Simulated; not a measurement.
## BeF$_{2}$

```xyz
3
Lattice="2.6117 0.0000 0.0000 -1.3058 2.2618 0.0000 0.0000 0.0000 5.2451" Properties=species:S:1:pos:R:3 pbc="T T T"
Be    0.0000    0.0000    0.0000
F     0.0000    1.5079    0.9042
F     1.3058    0.7539    4.3409
```

Atom numbers follow the list: Be1, F2, F3.

The cell was built from the CdI2 type and relaxed in the same program, and has space group P-3m1; it needn't be a known or the stable phase.

Methods: DFT, PBE, all-electron LAPW, scalar-relativistic; DFT, PBE, PAW with the program's default frozen-core files, scalar-relativistic; DFT, PBE, all-electron PAW with datasets made for the crystal, scalar-relativistic.

For LAPW: a Γ-centred 16×16×9 k mesh, Fermi–Dirac smearing of 0.05 eV, basis error target 0.5 meV/atom, no spin polarisation. PAW takes a cutoff of 420 eV at this cell. The crystal-made all-electron datasets (AE datasets) take a cutoff of 400 eV at this cell. The runs share mesh, smearing and spin set-up. Values come from LAPW unless marked.

- Smallest direct gap on the path: 9.22 eV
- Stress xx, yy, zz (compression positive): -0.04, -0.04, 0.11 GPa
- Field gradients Vzz (crystal-made datasets): Be1 0.07 (η = 0.00), F2 -3.95 (η = 0.00) in 10²¹ V/m²
- Band gap: 8.98 eV, indirect from the line K (0.333, 0.333, 0)–Γ to Γ
- Pressure at this cell: 0.01 GPa
- Volume per atom: 69.7 bohr³

Bader charges (from the PAW run): what does the calculation give?

Be1 +1.78, F2 -0.89 e.

Löwdin charges (with 0.21 e of the cell spilling out of the atomic basis, so their sizes and signs hang on that basis): what does the calculation give?

Be1 1.59, F2 -0.69 e.

Largest force: what does the calculation give?

0.008 eV/Å on F2.

Time and hardware: 3 timed runs behind this (inputs of 3 atoms) took 14 to 22 s of wall time each, on one thread (processor not recorded). The program was a development build.
